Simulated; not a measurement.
**PtS-type ThS**

Level of theory: DFT, PBEsol, scalar-relativistic, no spin polarisation; plane waves to 420 eV with PAW datasets, 8×8×6 k-mesh, Gaussian smearing of 0.05 eV. The datasets are the program's generated set soft_2.

```yaml
crystal:
  lattice:
    - [4.27725, 0.00000, 0.00000]
    - [0.00000, 4.27725, 0.00000]
    - [0.00000, 0.00000, 6.75806]
  atoms:
    - { symbol: Th, position: [0.00000, 0.50000, 0.00000] }
    - { symbol: Th, position: [0.50000, 0.00000, 0.50000] }
    - { symbol: S, position: [0.00000, 0.00000, 0.25000] }
    - { symbol: S, position: [0.00000, 0.00000, 0.75000] }
```

This is a trial structure; measured cells of the compound in the Crystallography Open Database are in space group Fm-3m (rock salt).

The run above is the reference. The same cell was run again with other input settings; several of them aren't fit for production, so the rows show the settings' effect and aren't properties of the material.

| keys changed | outcome | ΔE (meV/atom) | P (GPa) | gap on the mesh (eV) | cell moment (μB) | largest force component (eV/Å) | SCF iterations | rough core-seconds | new warnings |
| --- | --- | --- | --- | --- | --- | --- | --- | --- | --- |
| none (reference) | converged | 0.0 | 0.0 | metal | – | 0.000 | – | – | – |
| hamiltonian.xc: "pbesol" → "pbe" | converged | – | 2.7 | metal | – | 0.000 | 8 | 11 | – |
| scf.occupations.method: "gaussian" → "methfessel_paxton"; hamiltonian.xc: "pbesol" → "rpbe"; scf.initial_density.chi_scale: 0.1 | converged | – | 4.2 | metal | – | 0.000 | 9 | 11 | – |
| scf.occupations.width: 0.05 → null; scf.occupations.method: "gaussian" → "tetrahedron_uncorrected" | converged | 4.9 | 0.1 | metal | – | 0.000 | 8 | 12 | band table not solved further |
| scf.mixing.preconditioner: "local_kerker"; basis.xc_grid: 4; scf.mixing.algorithm: "broyden"; scf.mixing.beta: 0.05; scf.mixing.ndim: 2 | converged | 0.0 | 0.0 | metal | – | 0.000 | 22 | 19 | – |
| scf.lower_state_search: "light"; scf.n_extra_bands: 4; basis.xc_grid: 2 | converged | 0.0 | 0.0 | metal | – | 0.000 | 8 | 11 | – |

These changes also left energy (to 0.1 meV/atom), pressure, gap, moment and forces as in the reference: accuracy: "low" | scf.eigensolver.kind: "davidson"; scf.mixing.algorithm: "msr1"; scf.mixing.beta: 0.2; scf.mixing.ndim: 4.

ΔE is the energy with the smearing extrapolated to zero. It is left out where the change alters the Hamiltonian or the spin treatment. The varied runs start from atomic densities (corrected by the program's trained start where that serves), with the default search for lower states unless a row changes it.

Q: What happens with these changes: scf.occupations.method: "gaussian" → "fermi_dirac"; scf.occupations.width: 0.05 → 0.2?

A: outcome converged, ΔE (meV/atom) -10.0, P (GPa) 0.4, gap on the mesh (eV) metal, largest force component (eV/Å) 0.000, SCF iterations 7, rough core-seconds 14.

Q: What happens with these changes: scf.occupations.width: 0.05 → null; scf.occupations.method: "gaussian" → "tetrahedron"; basis.ecutrho_ratio: 4 → 12?

A: outcome converged, ΔE (meV/atom) -0.8, P (GPa) 0.0, gap on the mesh (eV) metal, largest force component (eV/Å) 0.000, SCF iterations 8, rough core-seconds 12, new warnings band table not solved further; tetrahedron derivatives may miss energy slope.

Of the reference: These numbers lack spin–orbit coupling.
